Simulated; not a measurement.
Method: PBE, scalar-relativistic; no spin polarisation; PAW, 420 eV, 8×8×4 k-mesh, Gaussian smearing of 0.05 eV. The datasets are the program's generated set soft_2.

The calculation on XOF, where X is one element, gave:

- Space group: P4/nmm (No. 129)
- Conventional cell: a = 4.040 Å, b = 4.040 Å, c = 6.022 Å, α = 90.00°, β = 90.00°, γ = 90.00°
- Volume: 16.38 Å³/atom
- Band gap: 4.40 eV
- Smallest direct gap: 4.70 eV
- Bader charges: X 2.12; O -1.29; F -0.83 e
- f electrons (orthogonalised atomic orbitals): X 0.29
- Formation energy from the elements (0 K, uncorrected): -3.76 eV/atom
- Bulk modulus (Birch–Murnaghan): 71 GPa
- Pressure derivative B0′: 5.7
- Elastically stable: no (eigenvalue of -14.1 GPa)

Sites: X on 2c, O on 2a, F on 2c.

**Question.** Which element is X?
A. Cs
B. Ba
C. Pr
D. La

**Answer.** D. X is La, so the compound is LaOF.

The Crystallography Open Database holds a cell of this formula and space group, from which this one stands far in volume, proportions or bonds. The database's entry of this formula in the relaxed cell's space group, P4/nmm, has axes of 4.085 × 4.085 × 5.830 Å and 16.21 Å³/atom (2015), the relaxed one 4.040 × 4.040 × 6.022 Å and 16.38.

Kohn–Sham gaps of semilocal functionals lie under measured ones, often by a third or more. For elements this heavy, spin–orbit coupling would shift levels and gaps; it isn't included here.

Wall time of the runs with 6 atoms in the input, where recorded: PBE single point, 31 s; PBE fixed-volume relaxation (7 runs), 30 to 37 s each; PBE elastic-constant run, 4.9 min. They ran on 4 threads of Arm Neoverse N1. Each time covers all that its run computed. The hosts were shared, so the times are rough. The program was a development build.
